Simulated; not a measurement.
Molecular dynamics on a 2×2×1 supercell (16 atoms) of BP (wurtzite), relaxed with r2SCAN. Forces come from r2SCAN: constant energy and volume (NVE), velocities drawn at 600 K, steps of 2 fs. Classical nuclei, no spin polarisation; a few dozen steps show the first response, not equilibrium. The structure comes from a prototype and may be hypothetical.

```yaml
crystal:
  lattice:
    - [6.3816260704, 0.0, 0.0]
    - [-3.1908130352, 5.5266502944, 0.0]
    - [0.0, 0.0, 5.295371567]
  atoms:
    - { symbol: B, position: [0.1666666667, 0.3333333333, 0.0004301683] }
    - { symbol: B, position: [0.3333333333, 0.1666666667, 0.5004301683] }
    - { symbol: P, position: [0.1666666667, 0.3333333333, 0.3745698317] }
    - { symbol: P, position: [0.3333333333, 0.1666666667, 0.8745698317] }
    - { symbol: B, position: [0.1666666667, 0.8333333333, 0.0004301683] }
    - { symbol: B, position: [0.3333333333, 0.6666666667, 0.5004301683] }
    - { symbol: P, position: [0.1666666667, 0.8333333333, 0.3745698317] }
    - { symbol: P, position: [0.3333333333, 0.6666666667, 0.8745698317] }
    - { symbol: B, position: [0.6666666667, 0.3333333333, 0.0004301683] }
    - { symbol: B, position: [0.8333333333, 0.1666666667, 0.5004301683] }
    - { symbol: P, position: [0.6666666667, 0.3333333333, 0.3745698317] }
    - { symbol: P, position: [0.8333333333, 0.1666666667, 0.8745698317] }
    - { symbol: B, position: [0.6666666667, 0.8333333333, 0.0004301683] }
    - { symbol: B, position: [0.8333333333, 0.6666666667, 0.5004301683] }
    - { symbol: P, position: [0.6666666667, 0.8333333333, 0.3745698317] }
    - { symbol: P, position: [0.8333333333, 0.6666666667, 0.8745698317] }
kpoints:
  mp_grid: { grid: [3, 3, 4] }
hamiltonian:
  xc: r2scan
scf:
  occupations: { method: fermi_dirac, width: 0.052 }
md:
  ensemble: nve
  temperature: 600
  timestep: 2.0
  n_steps: 30
  initial_velocities: maxwell_boltzmann
  seed: 2974
```

Command: `dft run input.yaml --threads 4 --pin off --max-ram 3686MiB --backend cpu --events-out ev --progress --plain --runs-dir out`.

Task: What wall time did it need on 4 threads of Arm Neoverse N1, with other jobs on the host, load about 0.9 per core, and how much host memory at the peak?

Result: About 5.5 min, with a peak of 0.94 GiB.

Task: How do temperature and energy develop?

Result: The temperature starts at 600 K, is lowest at step 15 (155 K, 30 fs) and ends at 294 K. The atoms start on their lattice sites with kinetic energy alone, so much of it first passes into potential energy. The conserved energy stays within 0.62 meV an atom. By the last step the atoms have moved 0.07 Å in the root mean square, the drift of the whole cell taken out, 0.12 Å at most.
```
step  t (fs)  T (K)  free energy F from step 0 (meV/atom)  kinetic energy (meV/atom)  largest force (eV/Å)
   0       0    600                                   0.0                       72.7                  0.01
   1       2    576                                   2.9                       69.8                  0.71
   2       4    511                                  11.0                       61.9                  1.38
   3       6    420                                  22.2                       50.8                  1.92
   4       8    326                                  33.8                       39.5                  2.30
   5      10    249                                  43.1                       30.2                  2.59
   6      12    203                                  48.7                       24.6                  2.68
   7      14    188                                  50.5                       22.7                  2.61
   8      16    195                                  49.5                       23.6                  2.58
   9      18    210                                  47.6                       25.5                  2.75
  10      20    220                                  46.3                       26.7                  2.87
  11      22    218                                  46.5                       26.5                  2.94
  12      24    203                                  48.5                       24.6                  2.95
  13      26    180                                  51.3                       21.8                  2.89
  14      28    160                                  53.8                       19.4                  2.75
  15      30    155                                  54.4                       18.8                  2.54
  16      32    173                                  52.3                       21.0                  2.63
  17      34    217                                  47.0                       26.2                  2.59
  18      36    279                                  39.3                       33.8                  2.40
  19      38    348                                  30.8                       42.2                  2.04
  20      40    409                                  23.3                       49.6                  1.55
  21      42    447                                  18.6                       54.2                  1.28
  22      44    455                                  17.7                       55.1                  1.34
  23      46    432                                  20.6                       52.3                  1.36
  24      48    386                                  26.2                       46.8                  1.63
  25      50    333                                  32.8                       40.3                  1.86
  26      52    286                                  38.6                       34.6                  2.22
  27      54    258                                  42.0                       31.2                  2.43
  28      56    253                                  42.6                       30.7                  2.44
  29      58    268                                  40.7                       32.5                  2.26
  30      60    294                                  37.5                       35.6                  1.94
```

Positions (Å) and forces (eV/Å) at step 30:
```
B    0.023   1.818  -0.001     0.017   0.501   0.090
B    1.624   0.871   2.541    -1.093   0.757   1.406
P    0.000   1.872   1.976    -0.214  -1.161   0.116
P    1.603   0.971   4.531     0.606  -0.850   1.567
B   -1.582   4.656   0.039     0.064  -0.458  -0.583
B   -0.010   3.673   2.661     0.063   0.172   0.190
P   -1.633   4.553   2.037     0.281   0.284  -1.225
P    0.001   3.658   4.683     0.022   0.703  -1.025
B    3.233   1.839   0.050    -0.338  -0.147  -0.610
B    4.733   0.961   2.712     0.830  -0.301  -1.061
P    3.155   1.874   2.023     0.626  -0.617  -0.925
P    4.826   0.928   4.665    -0.609  -0.524  -0.353
B    1.634   4.579  -0.075    -0.102  -0.007   0.943
B    3.115   3.684   2.643     0.334   0.260   0.472
P    1.555   4.616   1.923     0.035   0.549   1.009
P    3.254   3.643   4.636    -0.522   0.837  -0.012
```
